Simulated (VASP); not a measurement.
# GaAs (Imm2) in VASP: band structure with LDA

Aim: the band structure of GaAs with LDA.

All numbers are computed with VASP 6.6.1; they aren't measurements. Logs are shortened: lines on timing, memory, paths and dates and some standing lists are left out, and cuts for length are marked.

## Step 1: The crystal as given

The structure is orthorhombic, space group Imm2 (No. 44). Conventional cell: a = 3.934 Å, b = 4.035 Å, c = 5.707 Å, α = 90.00°, β = 90.00°, γ = 90.00°. Ga (site symmetry mm2) is surrounded by 4 As at 2.44 to 2.46 Å. As (site symmetry mm2) has 4 Ga at 2.44 to 2.46 Å as nearest neighbours.

The cell was built by a generator and isn't the measured one.

## Step 2: Band structure, LDA

Contents of INCAR:

```
PREC = Accurate
ENCUT = 520
EDIFF = 1E-6
ISMEAR = 0
SIGMA = 0.02
LREAL = F
LASPH = T
NELM = 60
ALGO = Normal
ISIF = 2
LWAVE = F
LCHARG = F
```

Contents of KPOINTS:

```
regular mesh
0
Gamma
  8 6 7
```

Contents of POSCAR:

```
GaAs                                    
1.0
    4.0351400890      0.0000000000      0.0000000000
    0.0000000000      5.7065498400      0.0000000000
    0.0000000000      0.0000000000      3.9343024308
  Ga              As            
     2     2
Direct
     0.0000000000000000    0.9984210619022491    0.0000000000000000
     0.5000000000000000    0.4984210619022491    0.5000000000000000
     0.0000000000000000    0.2515789380977509    0.5000000000000000
     0.5000000000000000    0.7515789380977509    0.0000000000000000
```

Contents of KPOINTS_OPT:

```
path GXSYGZURTZ,YT,UX,SR
20
line-mode
reciprocal
 0.0000000000  0.0000000000  0.0000000000  G
-0.5000000000  0.0000000000  0.0000000000  X

-0.5000000000  0.0000000000  0.0000000000  X
-0.5000000000  0.0000000000 -0.5000000000  S

-0.5000000000  0.0000000000 -0.5000000000  S
 0.0000000000  0.0000000000 -0.5000000000  Y

 0.0000000000  0.0000000000 -0.5000000000  Y
 0.0000000000  0.0000000000  0.0000000000  G

 0.0000000000  0.0000000000  0.0000000000  G
 0.0000000000 -0.5000000000  0.0000000000  Z

 0.0000000000 -0.5000000000  0.0000000000  Z
-0.5000000000 -0.5000000000  0.0000000000  U

-0.5000000000 -0.5000000000  0.0000000000  U
-0.5000000000 -0.5000000000 -0.5000000000  R

-0.5000000000 -0.5000000000 -0.5000000000  R
 0.0000000000 -0.5000000000 -0.5000000000  T

 0.0000000000 -0.5000000000 -0.5000000000  T
 0.0000000000 -0.5000000000  0.0000000000  Z

 0.0000000000  0.0000000000 -0.5000000000  Y
 0.0000000000 -0.5000000000 -0.5000000000  T

-0.5000000000 -0.5000000000  0.0000000000  U
-0.5000000000  0.0000000000  0.0000000000  X

-0.5000000000  0.0000000000 -0.5000000000  S
-0.5000000000 -0.5000000000 -0.5000000000  R
```

Potentials or basis: VASP PAW LDA potentials, release 64 (Ga_d, As).

On the command line:

```bash
> cat potpaw_LDA.64/Ga_d/POTCAR potpaw_LDA.64/As/POTCAR > POTCAR
> mpirun -np 1 vasp_std > vasp.out
```

OUTCAR:

```text
PREC = Accurate
   ENCUT = 520
   EDIFF = 1E-6
   ISMEAR = 0
   LREAL = F
   LASPH = T
   NELM = 60
   ISIF = 2

 ion  position               nearest neighbor table
   1  0.000  0.998  0.000-   3 2.44   3 2.44   4 2.46   4 2.46
   2  0.500  0.498  0.500-   4 2.44   4 2.44   3 2.46   3 2.46
   3  0.000  0.252  0.500-   1 2.44   1 2.44   2 2.46   2 2.46
   4  0.500  0.752  0.000-   2 2.44   2 2.44   1 2.46   1 2.46

  LATTYP: Found a simple orthorhombic cell.
 ALAT       =     3.9343024308
 B/A-ratio  =     1.0256303779
 C/A-ratio  =     1.4504603905

  Lattice vectors:

 A1 = (   0.0000000000,   0.0000000000,   3.9343024308)
 A2 = (   4.0351400890,   0.0000000000,   0.0000000000)
 A3 = (   0.0000000000,   5.7065498400,   0.0000000000)

Analysis of symmetry for initial positions (statically):
=====================================================================
 Subroutine PRICEL returns following result:

  LATTYP: Found a body centered orthorhombic cell.
 ALAT       =     3.9343024308
 B/A-ratio  =     1.0256303779
 C/A-ratio  =     1.4504603905

  Lattice vectors:

 A1 = (  -2.0175700445,  -2.8532749200,  -1.9671512154)
 A2 = (   2.0175700445,  -2.8532749200,   1.9671512154)
 A3 = (  -2.0175700445,   2.8532749200,   1.9671512154)

   2 primitive cells build up your supercell.

 Routine SETGRP: Setting up the symmetry group for a
 simple orthorhombic supercell.

 Subroutine GETGRP returns: Found  4 space group operations
 (whereof  4 operations were pure point group operations)
 out of a pool of  8 trial point group operations.

The static configuration has the point symmetry C_2v.

Analysis of symmetry for dynamics (positions and initial velocities):
=====================================================================
 Subroutine PRICEL returns following result:

  LATTYP: Found a body centered orthorhombic cell.
 ALAT       =     3.9343024308
 B/A-ratio  =     1.0256303779
 C/A-ratio  =     1.4504603905

  Lattice vectors:

 A1 = (  -2.0175700445,  -2.8532749200,  -1.9671512154)
 A2 = (   2.0175700445,  -2.8532749200,   1.9671512154)
 A3 = (  -2.0175700445,   2.8532749200,   1.9671512154)

   2 primitive cells build up your supercell.

 Routine SETGRP: Setting up the symmetry group for a
 simple orthorhombic supercell.

 Subroutine GETGRP returns: Found  4 space group operations
 (whereof  4 operations were pure point group operations)
 out of a pool of  8 trial point group operations.

The dynamic configuration has the point symmetry C_2v.

 Subroutine INISYM returns: Found  4 space group operations
 (whereof  4 operations are pure point group operations),
 and found     2 'primitive' translations

----------------------------------------------------------------------------------------

                                     Primitive cell

  volume of cell :      45.2971

  direct lattice vectors                    reciprocal lattice vectors
    -2.017570045 -2.853274920 -1.967151215    -0.247822871 -0.175237232  0.000000000
     2.017570045 -2.853274920  1.967151215     0.000000000 -0.175237232  0.254174664
    -2.017570045  2.853274920  1.967151215    -0.247822871  0.000000000  0.254174664

  length of vectors
     4.010168395  4.010168395  4.010168395     0.303519790  0.308727789  0.354994275

  position of ions in fractional coordinates (direct lattice)
     0.001578938  0.001578938  0.000000000
     0.748421062  0.248421062  0.500000000

  ion indices of the primitive-cell ions
   primitive index   ion index
                 1           1
                 2           4

----------------------------------------------------------------------------------------

 KPOINTS: regular mesh

Automatic generation of k-mesh.
 Grid dimensions read from file:
 generate k-points for:    8    6    7

 Generating k-lattice:

  Cartesian coordinates                     Fractional coordinates (reciprocal lattice)
     0.030977859  0.000000000  0.000000000     0.125000000  0.000000000  0.000000000
     0.000000000  0.029206205  0.000000000     0.000000000  0.166666667  0.000000000
     0.000000000  0.000000000  0.036310666     0.000000000  0.000000000  0.142857143

  Length of vectors
     0.030977859  0.029206205  0.036310666

  Shift w.r.t. Gamma in fractional coordinates (k-lattice)
     0.000000000  0.000000000  0.000000000

 Subroutine IBZKPT returns following result:
 ===========================================

 Found     80 irreducible k-points:

 Following reciprocal coordinates:
            Coordinates               Weight
  0.000000  0.000000  0.000000      1.000000
  0.125000  0.000000  0.000000      2.000000
  0.250000  0.000000  0.000000      2.000000
  0.375000  0.000000  0.000000      2.000000
  0.500000  0.000000  0.000000      1.000000
  0.000000  0.166667  0.000000      2.000000
[... 16 lines left out ...]
  0.250000  0.000000  0.142857      4.000000
  0.375000  0.000000  0.142857      4.000000
 [... further k-points ...]
   k-points           NKPTS =     80   k-points in BZ     NKDIM =     80   number of bands    NBANDS=     22
   number of dos      NEDOS =    301   number of ions     NIONS =      4
   total plane-waves  NPLWV =  37800
   dimension x,y,z NGX =    30 NGY =   42 NGZ =   30
   dimension x,y,z NGXF=    60 NGYF=   84 NGZF=   60
   ions per type =               2   2
   NGX,Y,Z   is equivalent  to a cutoff of  12.36, 12.24, 12.68 a.u.
   NGXF,Y,Z  is equivalent  to a cutoff of  24.72, 24.47, 25.35 a.u.
 SYSTEM =  unknown system
   PREC   = accura    normal or accurate (medium, high low for compatibility)
   ISTART =      0    job   : 0-new  1-cont  2-samecut
   ICHARG =      2    charge: 1-file 2-atom 10-const
   ISPIN  =      1    spin polarized calculation?
   LNONCOLLINEAR =      F non collinear calculations
   LSORBIT =      F    spin-orbit coupling
   LASPH  =      T    aspherical Exc in radial PAW
   ENCUT  =  520.0 eV  38.22 Ry    6.18 a.u.   7.50 10.61  7.32*2*pi/ulx,y,z
   NELM   =     60;   NELMIN=  2; NELMDL= -5     # of ELM steps
   EDIFF  = 0.1E-05   stopping-criterion for ELM
   LREAL  =      F    real-space projection
   EDIFFG = 0.1E-04   stopping-criterion for IOM
   NSW    =      0    number of steps for IOM
   IBRION =     -1    ionic relax: 0-MD 1-quasi-New 2-CG
   NFREE  =      0    steps in history (QN), initial steepest desc. (CG)
   ISIF   =      2    stress and relaxation
   ISYM   =      2    0-nonsym 1-usesym 2-fastsym
   POTIM  = 0.5000    time-step for ionic-motion
   TEBEG  =    0.0;   TEEND  =   0.0 temperature during run
   PSTRESS=    0.0 pullay stress
   NELECT =      36.0000    total number of electrons
   NUPDOWN=      -1.0000    fix difference up-down
   EMIN   =  10.00;   EMAX   =-10.00  energy-range for DOS
   EFERMI =   0.00;   METHOD = LEGACY
   ISMEAR =     0;   SIGMA  =   0.02  broadening in eV -4-tet -1-fermi 0-gaus
   EFERMI_NEDOS =   21; number of points for ismear=-14 and -15
   IALGO  =     38    algorithm
   IMIX   =      4    mixing-type and parameters
     AMIX     =   0.40;   BMIX     =  1.00
     AMIX_MAG =   1.60;   BMIX_MAG =  1.00
  volume/ion in A,a.u.               =      22.65       152.84
  Fermi-wavevector in a.u.,A,eV,Ry     =   1.203582  2.274440 19.709530  1.448610
  Thomas-Fermi vector in A             =   2.339331
   LORBIT       =      0    0 simple, 1 ext, 2 COOP (PROOUT), +10 PAW based schemes
   GGA     = CA    functional components
   LHFCALC =     F    Hartree Fock is set to
   AEXX    =    0.0000 exact exchange contribution
   IVDW    =     0    specifies the selected vdW correction
   LEPSILON=     F    determine dielectric tensor
   LRPA    =     F    only Hartree local field effects (RPA)
 non-spin polarized calculation
 Gauss-broadening in eV      SIGMA  =   0.02
  energy-cutoff  :      520.00
  volume of cell :       90.59
 maximum number of plane-waves:      2472
   NGX = 15   NGY = 21   NGZ = 15

 number of electron      36.0000003 magnetization

 Free energy of the ion-electron system (eV)
  ---------------------------------------------------
  ext. energy  EPLUGINS =         0.00000000
  ---------------------------------------------------
  free energy    TOTEN  =       -19.25333936 eV

  energy without entropy =      -19.25333936  energy(sigma->0) =      -19.25333936

 E-fermi :   3.9912     XC(G=0):  -9.9011

 val. band max:        3.8998812527   @ k =   0.0000   0.0000   0.0000
 cond. band min:       4.0795767206   @ k =   0.0000   0.0000   0.0000
 fundamental gap:      0.1796954679
 Fermi energy:         3.9911631541

 k-point     1 :       0.0000    0.0000    0.0000
  band No.  band energies     occupation
      1     -11.2544      2.00000
      2     -11.1496      2.00000
      3     -11.1469      2.00000
      4     -11.1468      2.00000
      5     -11.1013      2.00000
      6     -11.0977      2.00000
[... 14 lines left out ...]
     21       5.5267      0.00000
     22       7.3006      0.00000

 k-point     2 :       0.1250    0.0000    0.0000
  band No.  band energies     occupation
      1     -11.2510      2.00000
      2     -11.1555      2.00000
      3     -11.1463      2.00000
      4     -11.1451      2.00000
      5     -11.1030      2.00000
      6     -11.1028      2.00000
[... 14 lines left out ...]
     21       6.1000      0.00000
     22       7.3840      0.00000

 k-point     3 :       0.2500    0.0000    0.0000
  band No.  band energies     occupation
      1     -11.2424      2.00000
      2     -11.1763      2.00000
      3     -11.1399      2.00000
      4     -11.1388      2.00000
      5     -11.1117      2.00000
      6     -11.1077      2.00000
[... 14 lines left out ...]
     21       7.7559      0.00000
     22       8.0454      0.00000

 k-point     4 :       0.3750    0.0000    0.0000
  band No.  band energies     occupation
      1     -11.2315      2.00000
      2     -11.1992      2.00000
      3     -11.1324      2.00000
      4     -11.1314      2.00000
      5     -11.1198      2.00000
      6     -11.1149      2.00000
[... 14 lines left out ...]
     21       8.4566      0.00000
     22       8.6229      0.00000

 k-point     5 :       0.5000    0.0000    0.0000
  band No.  band energies     occupation
      1     -11.2179      2.00000
      2     -11.2179      2.00000
      3     -11.1256      2.00000
      4     -11.1256      2.00000
      5     -11.1236      2.00000
      6     -11.1236      2.00000
[... 417 lines left out ...]
 k-point    22 :       0.1250    0.0000    0.1429
  band No.  band energies     occupation
      1     -11.2477      2.00000
      2     -11.1700      2.00000
      3     -11.1415      2.00000
      4     -11.1394      2.00000
      5     -11.1100      2.00000
      6     -11.1022      2.00000
[... 14 lines left out ...]
     21       6.7037      0.00000
     22       6.9487      0.00000

 k-point    23 :       0.2500    0.0000    0.1429
  band No.  band energies     occupation
      1     -11.2416      2.00000
      2     -11.1898      2.00000
      3     -11.1337      2.00000
      4     -11.1323      2.00000
      5     -11.1160      2.00000
      6     -11.1052      2.00000
[... 14 lines left out ...]
     21       7.2014      0.00000
     22       8.2183      0.00000

 k-point    24 :       0.3750    0.0000    0.1429
  band No.  band energies     occupation
      1     -11.2346      2.00000
      2     -11.2099      2.00000
      3     -11.1272      2.00000
      4     -11.1242      2.00000
      5     -11.1206      2.00000
      6     -11.1098      2.00000
[... 14 lines left out ...]
     21       7.5376      0.00000
     22       8.7378      0.00000

 [... further k-points ...]
[... 5 lines left out ...]
  --------------------------------------------------------------------------------------
  -------------------------------------------------------------------------------------
  Total       -1.6465728     -1.3499668      0.0181881      0.0000000      0.0000000      0.0000000
  in kB      -29.1200115    -23.8744671      0.3216600      0.0000000      0.0000000      0.0000000
  external PRESSURE =     -17.5576062 kB  Pullay stress =       0.0000000 kB

 VOLUME and BASIS-vectors are now :
 -----------------------------------------------------------------------------
  energy-cutoff  :      520.00
  volume of cell :       90.59
      direct lattice vectors                 reciprocal lattice vectors
     4.035140089  0.000000000  0.000000000     0.247822871  0.000000000  0.000000000
     0.000000000  5.706549840  0.000000000     0.000000000  0.175237232  0.000000000
     0.000000000  0.000000000  3.934302431     0.000000000  0.000000000  0.254174664

 POSITION                                       TOTAL-FORCE (eV/Angst)
 -----------------------------------------------------------------------------------
      0.00000      5.69754      0.00000         0.000000     -0.003924      0.000000
      2.01757      2.84426      1.96715        -0.000000     -0.003924      0.000000
      0.00000      1.43565      1.96715         0.000000      0.003924     -0.000000
      2.01757      4.28892      0.00000         0.000000      0.003924     -0.000000
 -----------------------------------------------------------------------------------
    total drift:                                0.000000      0.001108     -0.000003

  FREE ENERGIE OF THE ION-ELECTRON SYSTEM (eV)
  ---------------------------------------------------
  free  energy   TOTEN  =       -19.2533393607 eV

  energy  without entropy=      -19.2533393607  energy(sigma->0) =      -19.25333936
```

Run time: 2.5 min. Hardware: 1 thread of Intel Xeon Platinum 8559C (Emerald Rapids), shared host; peak memory 0.34 GiB.

Results:

| Item | Value |
| --- | --- |
| Free energy | -19.2533 eV |
| Pressure | -1.8 GPa |
| Largest force | 0.004 eV/Å |
| Band gap on the k mesh | 0.18 eV |
| Band gap along the path | 0.18 eV |

Forces in eV/Å, atoms in the order of the input:
```
Ga   0.000 -0.004  0.000
Ga   0.000 -0.004  0.000
As   0.000  0.004  0.000
As   0.000  0.004  0.000
```

Levels at the corners of the path, in eV from the valence-band top:
| point | band 14 | band 15 | band 16 | band 17 | band 18 | band 19 | band 20 | band 21 | band 22 |
| --- | --- | --- | --- | --- | --- | --- | --- | --- | --- |
| Γ | -2.89 | -2.60 | -0.19 | -0.19 | 0.00 | 0.18 | 1.16 | 1.63 | 3.40 |
| X | -5.83 | -3.57 | -3.57 | -1.19 | -1.19 | 2.73 | 2.73 | 5.41 | 5.42 |
| X | -5.83 | -3.57 | -3.57 | -1.19 | -1.19 | 2.73 | 2.73 | 5.41 | 5.45 |
| S | -6.96 | -2.83 | -2.83 | -2.83 | -2.83 | 1.20 | 1.20 | 1.39 | 1.39 |
| S | -6.96 | -2.83 | -2.83 | -2.83 | -2.83 | 1.20 | 1.20 | 1.39 | 1.39 |
| Y | -5.83 | -3.53 | -3.53 | -1.38 | -1.38 | 2.39 | 2.39 | 5.28 | 5.30 |
| Y | -5.83 | -3.53 | -3.53 | -1.38 | -1.38 | 2.39 | 2.39 | 5.28 | 5.31 |
| Γ | -2.89 | -2.60 | -0.19 | -0.19 | 0.00 | 0.18 | 1.16 | 1.63 | 3.40 |
| Γ | -2.89 | -2.60 | -0.19 | -0.19 | 0.00 | 0.18 | 1.16 | 1.63 | 3.40 |
| Z | -4.32 | -1.91 | -1.91 | -1.64 | -1.64 | 1.81 | 1.81 | 3.03 | 3.03 |
| Z | -4.32 | -1.91 | -1.91 | -1.64 | -1.64 | 1.81 | 1.81 | 3.03 | 3.03 |
| U | -6.82 | -1.30 | -1.30 | -1.11 | -1.11 | 0.84 | 0.84 | 4.45 | 4.45 |
| U | -6.82 | -1.30 | -1.30 | -1.11 | -1.11 | 0.84 | 0.84 | 4.45 | 4.45 |
| R | -6.78 | -3.67 | -3.67 | -3.48 | -3.48 | 4.31 | 4.31 | 4.43 | 4.43 |
| R | -6.78 | -3.67 | -3.67 | -3.48 | -3.48 | 4.31 | 4.31 | 4.43 | 4.43 |
| T | -6.78 | -1.34 | -1.34 | -1.31 | -1.31 | 0.62 | 0.62 | 4.39 | 4.40 |
| T | -6.78 | -1.34 | -1.34 | -1.31 | -1.31 | 0.62 | 0.62 | 4.40 | 4.40 |
| Z | -4.32 | -1.91 | -1.91 | -1.64 | -1.64 | 1.81 | 1.81 | 3.03 | 3.03 |
| Y | -5.83 | -3.53 | -3.53 | -1.38 | -1.38 | 2.39 | 2.39 | 5.28 | 5.29 |
| T | -6.78 | -1.34 | -1.34 | -1.31 | -1.31 | 0.62 | 0.62 | 4.39 | 4.40 |
| U | -6.82 | -1.30 | -1.30 | -1.11 | -1.11 | 0.84 | 0.84 | 4.45 | 4.46 |
| X | -5.83 | -3.57 | -3.57 | -1.19 | -1.19 | 2.73 | 2.73 | 5.41 | 5.42 |
| S | -6.96 | -2.83 | -2.83 | -2.83 | -2.83 | 1.20 | 1.20 | 1.39 | 1.39 |
| R | -6.78 | -3.67 | -3.67 | -3.48 | -3.48 | 4.31 | 4.31 | 4.43 | 4.43 |

LDA gaps usually lie below the measured ones, often by a third to a half.
